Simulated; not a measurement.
# LaNi2Si2 (ThCr2Si2 type): how the settings move a single-point run

Aim: see which settings change the result for LaNi2Si2 (ThCr2Si2 type), by how much, and at what cost.

Computed with an electronic-structure code (reference: DFT PBE, scalar-relativistic, plane waves, PAW, unless a step's input says otherwise).

## (1) The structure to begin with

The structure is tetragonal, space group I4/mmm (No. 139). The conventional cell has a = 4.119 Å, b = 4.119 Å, c = 9.690 Å, α = 90.00°, β = 90.00°, γ = 90.00°. La (site symmetry 4/mmm) is surrounded by 8 Ni at 3.18 Å and 10 Si at 3.18 to 3.56 Å. Ni (site symmetry -4m2) is surrounded by 4 Si at 2.35 Å. Si (site symmetry 4mm) is surrounded by 4 Ni at 2.35 Å and 1 Si at 2.58 Å and 4 La at 3.18 Å.

Coordinates:

```cif
data_structure
_symmetry_space_group_name_H-M 'P 1'
_symmetry_Int_Tables_number 1
_cell_length_a 5.6533
_cell_length_b 5.6533
_cell_length_c 5.6533
_cell_angle_alpha 137.270
_cell_angle_beta 137.270
_cell_angle_gamma 62.023
_cell_volume 82.21
loop_
_atom_site_label
_atom_site_type_symbol
_atom_site_fract_x
_atom_site_fract_y
_atom_site_fract_z
_atom_site_occupancy
La1 La 0.00000 0.00000 0.00000 1
Ni1 Ni 0.75000 0.25000 0.50000 1
Ni2 Ni 0.25000 0.75000 0.50000 1
Si1 Si 0.36710 0.36710 0.00000 1
Si2 Si 0.63290 0.63290 0.00000 1
```

## (2) Reference

Input file input.yaml:

```yaml
crystal:
  lattice:
    - [-2.0595336097, 2.0595336097, 4.8452063868]
    - [2.0595336097, -2.0595336097, 4.8452063868]
    - [2.0595336097, 2.0595336097, -4.8452063868]
  atoms:
    - { symbol: La, position: [0.0, 0.0, 0.0] }
    - { symbol: Ni, position: [0.75, 0.25, 0.5], spin: 0.05 }
    - { symbol: Ni, position: [0.25, 0.75, 0.5], spin: 0.05 }
    - { symbol: Si, position: [0.3671033456, 0.3671033456, 0.0] }
    - { symbol: Si, position: [0.6328966544, 0.6328966544, 0.0] }
basis:
  ecutwfc: 420
  ecutrho_ratio: 4
kpoints:
  mp_grid: { grid: [10, 10, 10] }
  band_path:
    path:
      - [[0.0, 0.0, 0.0], [0.0, 0.0, 0.5], [0.25, 0.25, 0.25], [0.0, 0.5, 0.0], [0.0, 0.0, 0.0], [0.5, 0.5, -0.5], [0.29517032, 0.70482968, -0.29517032]]
      - [[-0.29517032, 0.29517032, 0.29517032], [0.0, 0.0, 0.0]]
      - [[0.0, 0.0, 0.5], [-0.09034065, 0.09034065, 0.5]]
      - [[0.5, 0.5, -0.09034065], [0.5, 0.5, -0.5]]
    npoints: 14
hamiltonian:
  xc: pbe
scf:
  occupations: { method: gaussian, width: 0.05 }
  lower_state_search: "off"
  n_extra_bands: 21
output:
  forces: true
  stress: true
  eigenvalues: true
  populations: true
  hubbard: { sites: [{ species: La, l: f }] }
  dos: { projected: true, de: 0.02, nscf_kmesh: { grid: [15, 15, 15] } }
  bader: true
  write_density: true
  write_potential: true
  elf: true
  volumetric_format: npy
magnetization:
  spin_polarized: true
checkpoint:
  read: start.run
  write: ck
  compress: false
  write_wavefunctions: false
  write_every: 100000
```

On the command line:

```
> dft run input.yaml --threads 4 --pin off --max-ram 8192MiB --backend cpu --events-out ev --progress --plain --runs-dir out
```

## (3) Changed: starting moments, mp_grid.grid [8, 8, 8], lower_state_search left out

Input file input.yaml:

```yaml
crystal:
  lattice:
    - [-2.0595336097, 2.0595336097, 4.8452063868]
    - [2.0595336097, -2.0595336097, 4.8452063868]
    - [2.0595336097, 2.0595336097, -4.8452063868]
  atoms:
    - { symbol: La, position: [0.0, 0.0, 0.0], spin: 0.2 }
    - { symbol: Ni, position: [0.75, 0.25, 0.5], spin: 0.2 }
    - { symbol: Ni, position: [0.25, 0.75, 0.5], spin: 0.2 }
    - { symbol: Si, position: [0.3671033456, 0.3671033456, 0.0], spin: 0.2 }
    - { symbol: Si, position: [0.6328966544, 0.6328966544, 0.0], spin: 0.2 }
basis:
  ecutwfc: 420
  ecutrho_ratio: 4
kpoints:
  mp_grid: { grid: [8, 8, 8] }
hamiltonian:
  xc: pbe
scf:
  occupations: { method: gaussian, width: 0.05 }
output:
  forces: true
  stress: true
magnetization:
  spin_polarized: true
```

## (4) Changing settings: ecutwfc 58.8 Ry, xc_grid 4, lower_state_search left out

Input file input.yaml:

```yaml
crystal:
  lattice:
    - [-2.0595336097, 2.0595336097, 4.8452063868]
    - [2.0595336097, -2.0595336097, 4.8452063868]
    - [2.0595336097, 2.0595336097, -4.8452063868]
  atoms:
    - { symbol: La, position: [0.0, 0.0, 0.0] }
    - { symbol: Ni, position: [0.75, 0.25, 0.5], spin: 0.8 }
    - { symbol: Ni, position: [0.25, 0.75, 0.5], spin: 0.8 }
    - { symbol: Si, position: [0.3671033456, 0.3671033456, 0.0] }
    - { symbol: Si, position: [0.6328966544, 0.6328966544, 0.0] }
basis:
  ecutwfc: "58.8 Ry"
  ecutrho_ratio: 4
  xc_grid: 4
kpoints:
  mp_grid: { grid: [10, 10, 10] }
hamiltonian:
  xc: pbe
scf:
  occupations: { method: gaussian, width: 0.05 }
output:
  forces: true
  stress: true
  write_density: true
  write_potential: true
  elf: true
  volumetric_format: npy
magnetization:
  spin_polarized: true
```

## (5) Variant: hubbard.sites [{species: La, l: f, u_eff: 8.0}], hubbard.double_counting fll, lower_state_search left out

Input file input.yaml:

```yaml
crystal:
  lattice:
    - [-2.0595336097, 2.0595336097, 4.8452063868]
    - [2.0595336097, -2.0595336097, 4.8452063868]
    - [2.0595336097, 2.0595336097, -4.8452063868]
  atoms:
    - { symbol: La, position: [0.0, 0.0, 0.0] }
    - { symbol: Ni, position: [0.75, 0.25, 0.5], spin: 0.8 }
    - { symbol: Ni, position: [0.25, 0.75, 0.5], spin: 0.8 }
    - { symbol: Si, position: [0.3671033456, 0.3671033456, 0.0] }
    - { symbol: Si, position: [0.6328966544, 0.6328966544, 0.0] }
basis:
  ecutwfc: 420
  ecutrho_ratio: 4
kpoints:
  mp_grid: { grid: [10, 10, 10] }
hamiltonian:
  xc: pbe
  hubbard: { sites: [{ species: La, l: f, u_eff: 8.0 }], double_counting: fll }
scf:
  occupations: { method: gaussian, width: 0.05 }
output:
  forces: true
  stress: true
magnetization:
  spin_polarized: true
```

## (6) Changed: pseudopotentials.kind paw, pseudopotentials.source jth, lower_state_search left out

Input file input.yaml:

```yaml
crystal:
  lattice:
    - [-2.0595336097, 2.0595336097, 4.8452063868]
    - [2.0595336097, -2.0595336097, 4.8452063868]
    - [2.0595336097, 2.0595336097, -4.8452063868]
  atoms:
    - { symbol: La, position: [0.0, 0.0, 0.0] }
    - { symbol: Ni, position: [0.75, 0.25, 0.5], spin: 0.8 }
    - { symbol: Ni, position: [0.25, 0.75, 0.5], spin: 0.8 }
    - { symbol: Si, position: [0.3671033456, 0.3671033456, 0.0] }
    - { symbol: Si, position: [0.6328966544, 0.6328966544, 0.0] }
basis:
  ecutwfc: 420
  ecutrho_ratio: 4
kpoints:
  mp_grid: { grid: [10, 10, 10] }
hamiltonian:
  xc: pbe
  pseudopotentials: { kind: paw, source: jth }
scf:
  occupations: { method: gaussian, width: 0.05 }
output:
  forces: true
  stress: true
  write_density: true
  write_potential: true
  elf: true
  volumetric_format: npy
magnetization:
  spin_polarized: true
```

What does the calculation give? Wanted: for each run, ending; energy change; pressure; gap; force.

**Answer**, as computed:

```tsv
run	ending	energy change	pressure (GPa)	gap (eV)	force (eV/Å)	cycles	time
reference	converged	0	0.0	0.00	0.00	-	57 s
1: starting moments, mp_grid.grid [8, 8, 8], lower_state_search left out	converged	+0.5 meV/atom	0.0	0.00	0.00	14	11 s
2: ecutwfc 58.8 Ry, xc_grid 4, lower_state_search left out	converged	-1.1 meV/atom	0.0	0.00	0.00	16	50 s
3: hubbard.sites [{species: La, l: f, u_eff: 8.0}], hubbard.double_counting fll, lower_state_search left out	converged	+88.6 meV/atom (U changed: no physical gain or loss)	1.2	0.00	0.06	17	25 s
4: pseudopotentials.kind paw, pseudopotentials.source jth, lower_state_search left out	converged	not comparable	0.3	0.00	0.01	13	20 s
```

Times don't compare one to one where runs were asked for different outputs or read a saved state (see the inputs); cycles may leave out searches for a lower state.

Residual by cycle in the longest SCF loop of each run; runs are numbered as in the table. The quantity is the density residual dr2, in eV.

```tsv
cycle	reference	run 1	run 2	run 3	run 4
1	5.7e-10	14.9	17.7	5.85	12.3
2	1.3e-9	1.13	0.939	3.79	0.864
4	-	0.831	1.75	0.0159	0.358
5	-	0.0774	0.366	0.0447	0.00932
7	-	0.0039	0.113	0.0117	0.00215
8	-	7.4e-5	0.0118	9.1e-4	1.9e-5
10	-	2.1e-6	0.00195	0.0171	5.4e-7
11	-	9.7e-7	1.5e-5	0.00145	1.2e-7
13	-	1.7e-8	2.6e-6	4.4e-5	1.3e-9
14	-	1.2e-8	2.2e-7	6.8e-6	-
16	-	-	1.7e-10	4.2e-9	-
17	-	-	-	1.2e-10	-
```

Of the converged runs whose energies compare with the reference's, «ecutwfc 58.8 Ry, xc_grid 4, lower_state_search left out» moves the energy most (-1.1 meV/atom). Run 4 ran under the cutoff that the potentials recommend, as the log warns, so basis error is mixed into its values, and swamps them where the cutoff is far short. A changed U is a change of model: its shifts are not errors of convergence.

Timing: 5 timed runs behind this (inputs of 5 atoms) needed 11 to 57 s of wall time each (median 25 s), on 4 threads of Arm Neoverse V1. The hosts were shared, and the program was a development build.
